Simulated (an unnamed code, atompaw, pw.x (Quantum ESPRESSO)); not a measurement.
## From atom to crystal: PAW (atompaw) potential for H (Z = 1)

H, PAW, made with atompaw 4.2.0.5 (PBEsol, scalar-relativistic). Core none, reference 1s1. Waves: 1s (bound): rc 0.95 bohr; 1s channel at 0.55 Ry: rc 0.95 bohr; 2p channel at 0.3 Ry: rc 0.95 bohr. Local part: bessel scheme, radius 0.70 bohr. Core correction: none. Augmentation charge: sinc compensation charge, radius 0.85 bohr; PAW radius 0.95 bohr; waves and projectors: custom polynom2 7 10 vanderbiltortho.

Atomic tests: cutoffs needed: 12 Ry and 21 Ry (the cutoffs (Ry, on a coarse ladder) from which the occupation-weighted sum of valence levels, in a spherical-Bessel basis at the reference potential, stays within 10 and 1 mRy of its value at 400 Ry); ghost test: no extra level below or beside the all-electron valence levels (s, p, d, f tested) (spherical-Bessel basis up to 400 Ry, 20 bohr box); lowest eigenvalue of the overlap operator: 0.96 (s channel).

Crystal test: fcc H in pw.x 7.5, no spin, 18³ k-points, Fermi–Dirac smearing 0.01 Ry, cutoffs 40/400 Ry. The reference is all-electron LAPW (unnamed code) with the same functional, mesh and smearing; V0 and B0 come from Birch–Murnaghan fits to the pressures at five volumes. Errors are pseudo minus all-electron; Δ is the rms difference of the E(V) curves that follow from these fits, minima aligned, over ±6 % about the mean V0. Mesh and smearing are coarse, so the numbers serve the comparison and aren't converged zero-temperature values; the lattice is a test structure that the element need not adopt.

All-electron: a0 = 2.267 Å (V0 = 2.91 Å³/atom), B0 = 114.1 GPa.

**Question.** How far does the potential miss the all-electron equation of state?

**Answer.** mean pressure error (GPa): +0.27; a0 (Å): 2.269; a0 error (%): +0.08; B0 error (%): -0.2; Δ (meV/atom): 0.2.

```
V (Å³/atom)  P all-electron (GPa)  P pseudo (GPa)
      2.771                  6.23            6.54
      2.844                  2.90            3.18
      2.917                 -0.10            0.17
      2.990                 -2.80           -2.55
      3.063                 -5.23           -4.99
```

**Question.** At the middle volume, how do free energy and pressure move when the wave cutoff is lowered (ecutrho held at 400 Ry)?

**Answer.**

```csv
cutoff (Ry),shift of F (meV/atom),shift of P (GPa)
18,+19.0,-4.12
24,+2.3,-0.75
32,+0.2,+0.05
```

The run at the middle volume (195 k-points, 3 iterations) took about 2.1 s on one core of a shared host (Intel(R) Xeon(R) Platinum 8259CL CPU @ 2.50GHz, 96 threads, 755 GiB, load 30).
